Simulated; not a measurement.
# CdI2-type VSb₂

Level of theory: DFT, PBEsol, scalar-relativistic, collinear spin; plane waves to 420 eV with PAW datasets, 10×10×6 k-mesh, Gaussian smearing of 0.05 eV. The datasets are the program's generated set soft_2.

```yaml
crystal:
  lattice:
    - [3.39430, 0.00000, 0.00000]
    - [-1.69715, 2.93955, 0.00000]
    - [0.00000, 0.00000, 6.30452]
  atoms:
    - { symbol: V, position: [0.00000, 0.00000, 0.00000] }
    - { symbol: Sb, position: [0.33333, 0.66667, 0.29019] }
    - { symbol: Sb, position: [0.66667, 0.33333, 0.70981] }
```

This is a trial structure; measured cells of the compound in the Crystallography Open Database are in space group I4/mcm.

Magnetic state: non-magnetic, site spin moments none.

The cell above was scaled in volume, and shape and atoms were relaxed at each volume within its symmetry. Energies are counted from the cell above.

```tsv
V (Å³/atom)	ΔE (meV/atom)	P (GPa)
20.13	9.4	3.7
20.55	2.3	1.7
20.97	0.0	0.0
21.39	?	?
21.81	7.9	-2.9
```

Fill in the withheld row.

ΔE (meV/atom): 2.0, P (GPa): -1.5.

What do the points give for the equilibrium volume, the bulk modulus and its pressure derivative (third-order Birch–Murnaghan)?

V0 = 20.97 Å³/atom, B0 = 82 GPa, B0′ = 5.5.

B0·V0 = 82.1 GPa × 20.97 Å³ = 10.75 eV/atom sets the scale: near the minimum ΔE ≈ ½ B0 V0 x², with x = V/V0 − 1, and a pressure of 0.8 GPa squeezes the volume by about 1 %. At the ends of the curve: x = −4.0 % predicts 8.6 meV/atom and the run gives 9.4; x = +4.0 % predicts 8.6 meV/atom and the run gives 7.9. The lopsidedness is anharmonic: atoms resist being pushed together more than being pulled apart.

Scalar-relativistic only: spin–orbit splittings of the heavy atoms' levels are missing. The starting moments died out; a magnetic state reached from other starts isn't excluded. The run is a metal.

Run times: 5 of the runs behind this (inputs of 3 atoms) needed 15 to 28 s of wall time each (median 27 s), on 4 threads (processor not recorded). The program was a development build.
